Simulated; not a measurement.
# C started at a second open point in zincblende AlN, 65 atoms, charge −1

All numbers come from an electronic-structure code (PAW, plane waves, no spin–orbit coupling) at the single k point (¼, ¼, ¼) without its symmetry partners. The atoms were relaxed with PBEsol in a fixed cell; other functionals are single points on those atoms unless said otherwise. The valence top and gap of the host come from its small cell on a dense mesh, with the band extrema sought between the mesh points, lined up by the mean potential, PBEsol gap 3.19 eV, HSE06 gap 4.55 eV. The charge correction uses an assumed dielectric constant of 8.5.

Cell: a = 8.755 Å, b = 8.755 Å, c = 8.755 Å, α = 90.00°, β = 90.00°, γ = 90.00°.

Nearest atoms after relaxation, from the placed atom (for vacancies from the middle of the vacant sites): Al at 2.13 Å, Al at 2.13 Å, Al at 2.13 Å, N at 2.15 Å, N at 2.15 Å, N at 2.15 Å, N at 2.15 Å, Al at 2.16 Å.

Chemical potentials μ are those of reference phases of the elements at zero temperature by the same functional (the usual solids, diamond for C, grey Sn, and the molecules H2, N2, O2, F2, Cl2, Br2 and S8).

```csv
functional,E(defect) − E(host) − Σ nμ + q·E_VBM (eV),monopole (eV),alignment (eV),formation energy at E_F = VBM (eV),moment (μB),"wall time, shared host"
PBEsol,13.26,0.27,-0.12,13.41,3.0,69 s on 7 threads of Neoverse-V2 (relaxation)
HSE06,14.92,0.27,-0.11,15.08,3.0,4.8 min on 7 threads of Neoverse-V2
```

How does the monopole term follow by hand for this cubic cell?

q²·α·e²/(4πε₀)/(2εL) with the Madelung constant α = 2.837 and e²/4πε₀ = 14.40 eV·Å: 1 × 2.837 × 14.40 / (2 × 8.5 × 8.755) = 0.27 eV.

HSE06 one-electron levels near the gap (the ten most localised at most), from the host's valence top, not corrected for the charge's images:

```
level (eV)  spin  filling  atoms sharing it  element of the atom with most weight
     -0.08  down     1.00              21.2                                spread
     -0.08  down     1.00              21.2                                spread
      0.34    up     1.00              10.9                                     N
      1.67  down     1.00               8.8                                     C
      2.08    up     1.00               6.1                                     C
      2.17    up     1.00               6.3                                     C
      2.17    up     1.00               6.3                                     C
      4.28  down     0.00               8.5                                     C
      4.35  down     0.00               9.4                                     C
      4.35  down     0.00               9.4                                     C
```

All elements are taken at their own reference at once; growth conditions shift these energies, within the limits that competing phases set.

One k point and a cell of this size can leave errors of several tenths of an eV in such numbers.
